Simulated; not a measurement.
# CdF2 (element-swapped structure): how the settings move a relaxation

Aim: see which settings change the result for CdF2 (element-swapped structure), by how much, and at what cost.

Program: an electronic-structure code. Level of theory: reference: DFT PBE, plane waves, PAW, scalar-relativistic, no spin polarisation. These are calculated values, not measurements.

## 1. The structure to begin with

It takes space group P4_2/mnm (No. 136, tetragonal). Conventional cell: a = 5.044 Å, b = 5.044 Å, c = 3.360 Å, α = 90.00°, β = 90.00°, γ = 90.00°. Cd (site symmetry mmm) is surrounded by 6 F at 2.16 to 2.19 Å. Around F (site symmetry m2m) lie 3 Cd at 2.16 to 2.19 Å.

Structure file:

```
CELL_PARAMETERS angstrom
5.04405 0.00000 0.00000
0.00000 5.04405 0.00000
0.00000 0.00000 3.35977
ATOMIC_POSITIONS crystal
Cd 0.00000 0.00000 0.00000
Cd 0.50000 0.50000 0.50000
F 0.30240 0.30240 0.00000
F 0.19760 0.80240 0.50000
F 0.69760 0.69760 0.00000
F 0.80240 0.19760 0.50000
```

## 2. Reference

input.yaml

```yaml
crystal:
  lattice:
    - [5.04405, 0.0, 0.0]
    - [0.0, 5.04405, 0.0]
    - [0.0, 0.0, 3.359769]
  atoms:
    - { symbol: Cd, position: [0.0, 0.0, 0.0] }
    - { symbol: Cd, position: [0.5, 0.5, 0.5] }
    - { symbol: F, position: [0.3024, 0.3024, 0.0] }
    - { symbol: F, position: [0.1976, 0.8024, 0.5] }
    - { symbol: F, position: [0.6976, 0.6976, 0.0] }
    - { symbol: F, position: [0.8024, 0.1976, 0.5] }
  symmetry: { tolerance: 0.0003 }
kpoints:
  mp_grid: { grid: [4, 4, 5], shift: [0, 0, 0] }
magnetization:
  spin_polarized: false
scf:
  occupations: { method: gaussian, width: 0.0831 }
hamiltonian:
  pseudopotentials: { kind: paw }
  xc: pbe
basis:
  ecutwfc: 420
output:
  forces: true
  stress: true
  eigenvalues: true
  write_density: true
  write_potential: true
  elf: true
  volumetric_format: npy
relax:
  max_steps: 40
  cell: {}
```

Started as:

```
dft run input.yaml --threads 1 --pin off --max-ram 2560MiB --backend cpu --events-out ev --progress --plain --runs-dir out
```

Output, cut to the lines that bear on the results:

```text
Warning: RAYON_NUM_THREADS=1 ignored (pool sized by the plan → 1); use --threads N
[...]
Pseudopotentials: kind: paw
Pseudopotential: Cd, paw, valence charge 20, recommended cutoff 420 eV (normal), Cd.paw
Pseudopotential: F, paw, valence charge 7, recommended cutoff 420 eV (normal), F.paw
Functional definition: PBE
[...]
Crystal: 6 atoms, lattice volume = 85.481 Å³
Basis set: ecut = 420 eV, 1679 PW (Γ), exchange–correlation on 72×72×48 points (8 copies of the dense FFT grid, shifted against one another)
Bands: 41, of which v1, the nominal top of the filled ones, is band 34 counted from 1 (33 counted from 0)
Symmetry: 16 space group operations
Space group: P42/mnm (ITA 136), of the structure as read, at distance tolerance 1.3e-3 Å
k-points: 18 of 80
[...]
SCF iter   1: F=—  HF=-19743.952199 eV  |F-HF|=—  |Δ(HF+E_count)|=         —  Δρ=1.28e-3  dr2=6.59e-4  ethr=1.77e-3  ⟨swp⟩=5.8  Hψ=2709  notcnv=0  defer=5
[...]
relax step   1: F+E_penalty+E_count = -19743.95407400 eV  Δ(F+E_penalty+E_count) = +0.000e0 eV  max|allowed force component| = 7.100e-3 eV/Å  Δτ_max = 0.0000 Å  P = +12.297 GPa  Ω = 85.481 Å³  (6 SCF iters, dr2 threshold 1.00e-7 eV, accepted)
[...]
E sigma→0 (E₀):  -19744.335790 eV
Fermi energy:    5.199324 eV
[...]
--- Forces (eV/Å), atoms counted from 1 ---
  atom   1  Cd    -0.00000000     0.00000000    -0.00000000
  atom   2  Cd    -0.00000000     0.00000000     0.00000000
  atom   3  F      0.00063449     0.00063449     0.00000000
  atom   4  F     -0.00063449     0.00063449    -0.00000000
  atom   5  F     -0.00063449    -0.00063449    -0.00000000
  atom   6  F      0.00063449    -0.00063449     0.00000000
[...]
--- Stress (GPa, compression-positive) ---
        0.025858       0.000000       0.000000
        0.000000       0.025858       0.000000
        0.000000       0.000000       0.029585
  P = ⅓ Tr σ = 0.0271 GPa (0.271 kbar)
--- Band table (eV; the first three rows and the last of 18) ---
[...]
--- Relaxed structure (7 steps of the walk, 7 accepted, 2 SCFs on fresh bases) ---
  F+E_penalty+E_count = -19744.33578952 eV   max|allowed force component| = 6.345e-4 eV/Å   (the final SCF, on the basis selected at the relaxed cell)
  cell:  # Å, volume = 96.0660 Å³
    - [5.200719817963449, -7.442821169933306e-34, -4.410305583341456e-34]
    - [-9.648101516580212e-34, 5.200719817963449, 4.10044314454659e-34]
    - [-1.0282182662316926e-33, 2.7312460747435398e-34, 3.551751561015977]
  atoms:
    - { symbol: Cd, position: [-2.5077121253088803e-19, -1.468802816252334e-19, -4.514209692365209e-34] }
    - { symbol: Cd, position: [0.5000000000000001, 0.5000000000000001, 0.5] }
    - { symbol: F, position: [0.3067642629855722, 0.3067642629855722, 2.606426195645577e-34] }
    - { symbol: F, position: [0.1932357370144278, 0.8067642629855722, 0.5] }
    - { symbol: F, position: [0.6932357370144278, 0.6932357370144278, 2.069022360193298e-34] }
    - { symbol: F, position: [0.8067642629855722, 0.1932357370144278, 0.5] }
```

It took 50 s on 1 thread of AMD EPYC 7R43 (Zen 3), shared host; peak memory 0.44 GiB.

## 3. Variant: mixing.algorithm msr1, mixing.beta 0.2, mixing.ndim 2, lower_state_search standard

input.yaml, as its differences from that of step 2:

```diff
@@ -19,2 +19,4 @@
   occupations: { method: gaussian, width: 0.0831 }
+  mixing: { algorithm: msr1, beta: 0.2, ndim: 2 }
+  lower_state_search: standard
 hamiltonian:
@@ -28,6 +30,2 @@
   eigenvalues: true
-  write_density: true
-  write_potential: true
-  elf: true
-  volumetric_format: npy
 relax:
```

Started as:

```
dft run input.yaml --threads 1 --pin off --max-ram 2560MiB --backend cpu --events-out ev --progress --plain --runs-dir out
```

Output, cut to the lines that bear on the results:

```text
Warning: RAYON_NUM_THREADS=1 ignored (pool sized by the plan → 1); use --threads N
[...]
[... 4 set-up lines as earlier in the session ...]
[...]
Crystal: 6 atoms, lattice volume = 85.481 Å³
Basis set: ecut = 420 eV, 1679 PW (Γ), exchange–correlation on 72×72×48 points (8 copies of the dense FFT grid, shifted against one another)
Bands: 41, of which v1, the nominal top of the filled ones, is band 34 counted from 1 (33 counted from 0)
[... 2 set-up lines as earlier in the session ...]
k-points: 18 of 80
[...]
SCF iter   1: F=—  HF=-19743.952199 eV  |F-HF|=—  |Δ(HF+E_count)|=         —  Δρ=1.28e-3  dr2=6.59e-4  ethr=1.77e-3  ⟨swp⟩=5.8  Hψ=2709  notcnv=0  defer=5
[...]
  P = ⅓ Tr σ = 0.0259 GPa (0.259 kbar)
--- Band table (eV; the first three rows and the last of 18) ---
[...]
--- Relaxed structure (7 steps of the walk, 7 accepted, 2 SCFs on fresh bases) ---
  F+E_penalty+E_count = -19744.33578414 eV   max|allowed force component| = 6.604e-4 eV/Å   (the final SCF, on the basis selected at the relaxed cell)
  cell:  # Å, volume = 96.0676 Å³
    - [5.200773169730036, -8.269801299925896e-35, -1.8193570069644397e-33]
    - [-8.54546134325676e-34, 5.200773169730036, -2.067450324981474e-35]
    - [-1.2118484937181918e-33, -1.3770988612152303e-35, 3.551737927916026]
  atoms:
    - { symbol: Cd, position: [-4.2989350719581665e-20, 1.791222946649166e-20, -5.800512843476241e-34] }
    - { symbol: Cd, position: [0.5000000000000001, 0.5000000000000001, 0.5] }
    - { symbol: F, position: [0.3067632831386303, 0.3067632831386303, 1.3013049072184654e-34] }
    - { symbol: F, position: [0.19323671686136967, 0.8067632831386303, 0.5] }
    - { symbol: F, position: [0.6932367168613698, 0.6932367168613698, 1.6954005476127114e-34] }
    - { symbol: F, position: [0.8067632831386303, 0.19323671686136967, 0.5] }
```

Run time: 58 s. Hardware: 1 thread of AMD EPYC 7R43 (Zen 3), shared host; peak memory 0.43 GiB.

Changing the mixing and search for lower states hardly moves the energy: 0.0 meV/atom.

## 4. Variant: occupations.method fermi_dirac, occupations.width 0.1, scf.algorithm direct_min

input.yaml, as its differences from that of step 2:

```diff
@@ -18,3 +18,4 @@
 scf:
-  occupations: { method: gaussian, width: 0.0831 }
+  occupations: { method: fermi_dirac, width: 0.1 }
+  algorithm: direct_min
 hamiltonian:
@@ -28,6 +29,2 @@
   eigenvalues: true
-  write_density: true
-  write_potential: true
-  elf: true
-  volumetric_format: npy
 relax:
```

Started as:

```
dft run input.yaml --threads 1 --pin off --max-ram 2560MiB --backend cpu --events-out ev --progress --plain --runs-dir out
```

Output, cut to the lines that bear on the results:

```text
Warning: RAYON_NUM_THREADS=1 ignored (pool sized by the plan → 1); use --threads N
[...]
[... 4 set-up lines as earlier in the session ...]
[...]
Crystal: 6 atoms, lattice volume = 85.481 Å³
Basis set: ecut = 420 eV, 1679 PW (Γ), exchange–correlation on 72×72×48 points (8 copies of the dense FFT grid, shifted against one another)
Bands: 41, of which v1, the nominal top of the filled ones, is band 34 counted from 1 (33 counted from 0)
[... 2 set-up lines as earlier in the session ...]
k-points: 18 of 80
[...]
SCF iter   1: F=—  HF=-19743.953064 eV  |F-HF|=—  |Δ(HF+E_count)|=         —  Δρ=1.07e-3  dr2=4.27e-4  ethr=1.77e-3  ⟨swp⟩=11.1  Hψ=3227  notcnv=0
[...]
        0.000000       0.000000       0.028158
  P = ⅓ Tr σ = 0.0258 GPa (0.258 kbar)
--- Band table (eV; the first three rows and the last of 18) ---
[...]
--- Relaxed structure (7 steps of the walk, 7 accepted, 2 SCFs on fresh bases) ---
  F+E_penalty+E_count = -19744.33578386 eV   max|allowed force component| = 5.605e-4 eV/Å   (the final SCF, on the basis selected at the relaxed cell)
  cell:  # Å, volume = 96.0677 Å³
    - [5.20074970203461, -3.197656502638013e-33, 6.615831051029285e-34]
    - [-9.923761559911074e-34, 5.20074970203461, -3.44575054163579e-34]
    - [-7.344594232281738e-35, -2.29516476869205e-34, 3.551776758403821]
  atoms:
    - { symbol: Cd, position: [-5.731913429277475e-20, -5.642352281944915e-20, -2.959724592165721e-34] }
    - { symbol: Cd, position: [0.5, 0.5, 0.5] }
    - { symbol: F, position: [0.306767285360076, 0.306767285360076, 1.811220284746787e-35] }
    - { symbol: F, position: [0.193232714639924, 0.806767285360076, 0.5] }
    - { symbol: F, position: [0.6932327146399239, 0.6932327146399239, 4.6774244107679293e-35] }
    - { symbol: F, position: [0.806767285360076, 0.193232714639924, 0.5] }
```

Wall time 2.9 min (1 thread of AMD EPYC 7R43 (Zen 3), shared host); peak memory 0.54 GiB.

Changing the smearing and solver leaves the energy as it was (0.0 meV/atom).

## 5. Changed: mp_grid.grid [5, 5, 6], dr2_threshold 1.0e-09, ecutwfc 550 eV

input.yaml, as its differences from that of step 2:

```diff
@@ -14,3 +14,3 @@
 kpoints:
-  mp_grid: { grid: [4, 4, 5], shift: [0, 0, 0] }
+  mp_grid: { grid: [5, 5, 6], shift: [0, 0, 0] }
 magnetization:
@@ -19,2 +19,3 @@
   occupations: { method: gaussian, width: 0.0831 }
+  convergence: { dr2_threshold: 1.0e-09 }
 hamiltonian:
@@ -23,3 +24,3 @@
 basis:
-  ecutwfc: 420
+  ecutwfc: "550 eV"
 output:
@@ -28,6 +29,2 @@
   eigenvalues: true
-  write_density: true
-  write_potential: true
-  elf: true
-  volumetric_format: npy
 relax:
```

Started as:

```
dft run input.yaml --threads 1 --pin off --max-ram 2560MiB --backend cpu --events-out ev --progress --plain --runs-dir out
```

Output, cut to the lines that bear on the results:

```text
Warning: relax.cell: scf.convergence.dr2_threshold = 1e-9 eV is looser than the 6e-10 eV advised for a relaxation that steers and ends on the stress (1e-10 eV for each atom of the cell: 6). What an SCF threshold leaves in a stress goes as its square root, and in the free energy as the [...]
Warning: RAYON_NUM_THREADS=1 ignored (pool sized by the plan → 1); use --threads N
[...]
[... 4 set-up lines as earlier in the session ...]
[...]
Crystal: 6 atoms, lattice volume = 85.481 Å³
Basis set: ecut = 550 eV, 2505 PW (Γ), exchange–correlation on 80×80×54 points (8 copies of the dense FFT grid, shifted against one another)
Bands: 41, of which v1, the nominal top of the filled ones, is band 34 counted from 1 (33 counted from 0)
[... 2 set-up lines as earlier in the session ...]
k-points: 24 of 150
[...]
        0.035251       0.000000       0.000000
        0.000000       0.035251      -0.000000
        0.000000      -0.000000      -0.045794
  P = ⅓ Tr σ = 0.0082 GPa (0.082 kbar)
--- Band table (eV; the first three rows and the last of 24) ---
[...]
--- Relaxed structure (5 steps of the walk, 5 accepted, 1 SCFs on fresh bases) ---
  F+E_penalty+E_count = -19744.36213374 eV   max|allowed force component| = 1.381e-3 eV/Å   (the final SCF, on the basis selected at the relaxed cell)
  cell:  # Å, volume = 96.0660 Å³
    - [5.19793167423031, -9.37244147324935e-34, 8.269799554308603e-34]
    - [-7.1671611266024435e-34, 5.19793167423031, 3.721410584966653e-34]
    - [5.508393818382437e-34, 2.478777950187414e-34, 3.5555657016987054]
  atoms:
    - { symbol: Cd, position: [5.731913429277348e-20, 3.940690482628196e-20, -4.976974773330465e-34] }
    - { symbol: Cd, position: [0.49999999999999994, 0.49999999999999994, 0.5] }
    - { symbol: F, position: [0.3067983411717801, 0.3067983411717801, 7.374403833187962e-35] }
    - { symbol: F, position: [0.19320165882821977, 0.8067983411717801, 0.5] }
    - { symbol: F, position: [0.6932016588282197, 0.6932016588282197, -4.0902521846756054e-35] }
    - { symbol: F, position: [0.8067983411717801, 0.19320165882821977, 0.5] }
```

It took 71 s on 1 thread of AMD EPYC 7R43 (Zen 3), shared host; peak memory 0.49 GiB.

Changing the k-point mesh, convergence setting and cutoff moves the energy by -4.4 meV/atom. More than one kind of setting changed, and this run alone doesn't tell their shares apart.

## 6. The same system, input altered

input.yaml, as its differences from that of step 2:

```diff
@@ -6,3 +6,3 @@
   atoms:
-    - { symbol: Cd, position: [0.0, 0.0, 0.0] }
+    - { symbol: Cd, position: [0.0, 0.0, 0.0], spin: 2.0 }
     - { symbol: Cd, position: [0.5, 0.5, 0.5] }
@@ -15,6 +15,5 @@
   mp_grid: { grid: [4, 4, 5], shift: [0, 0, 0] }
-magnetization:
-  spin_polarized: false
 scf:
   occupations: { method: gaussian, width: 0.0831 }
+  max_iter: 100
 hamiltonian:
@@ -28,6 +27,2 @@
   eigenvalues: true
-  write_density: true
-  write_potential: true
-  elf: true
-  volumetric_format: npy
 relax:
```

Started as:

```
dft run input.yaml --threads 1 --pin off --max-ram 2560MiB --backend cpu --events-out ev --progress --plain --runs-dir out
```

Output:

```text
Error: inconsistent input (magnetization.spin_polarized): false but per-atom `spin:`, `per_species`, `initial_magnetization`, `magnetic_field`, or `spin_locking` is set
```

Wall time 0.05 s (1 thread of AMD EPYC 7R43 (Zen 3), shared host); peak memory 0.08 GiB.

## 7. Why it ended so

Nothing was computed: the input was turned down at the start. Its message: «inconsistent input (magnetization.spin_polarized): false but per-atom `spin:`, `per_species`, `initial_magnetization`, `magnetic_field`, or `spin_locking` is set»

In the input, magnetization.spin_polarized is missing. Moments need two spin channels, and the input asks for one.

What to do: switch spin polarisation on, or remove the moments.

## 8. Comparison

| run | ending | energy change | pressure (GPa) | gap (eV) | force (eV/Å) | cycles | time |
| --- | --- | --- | --- | --- | --- | --- | --- |
| reference | converged | 0 | 0.0 | 2.92 | 0.00 | - | 50 s |
| 1: mixing.algorithm msr1, mixing.beta 0.2, mixing.ndim 2, lower_state_search standard | converged | 0.0 meV/atom | 0.0 | 2.92 | 0.00 | - | 58 s |
| 2: occupations.method fermi_dirac, occupations.width 0.1, scf.algorithm direct_min | converged | 0.0 meV/atom (σ→0) | 0.0 | 2.92 | 0.00 | 43 | 2.9 min |
| 3: mp_grid.grid [5, 5, 6], dr2_threshold 1.0e-09, ecutwfc 550 eV | converged | -4.4 meV/atom | 0.0 | 2.92 | 0.00 | - | 71 s |
| 4: starting moments, spin_polarized left out | refused | - | - | - | - | - | 0.05 s |

Times don't compare one to one where runs were asked for different outputs or read a saved state (see the inputs); cycles may leave out searches for a lower state.

**Reading.** Of the variants the dearest is «occupations.method fermi_dirac, occupations.width 0.1, scf.algorithm direct_min» (2.9 min), the cheapest «mixing.algorithm msr1, mixing.beta 0.2, mixing.ndim 2, lower_state_search standard» (58 s), on a shared host. 1 of the 4 altered inputs did not end normally.

The gaps are Kohn-Sham values of a semilocal functional, not quasiparticle or optical gaps. Such gaps usually fall short of the measured ones.
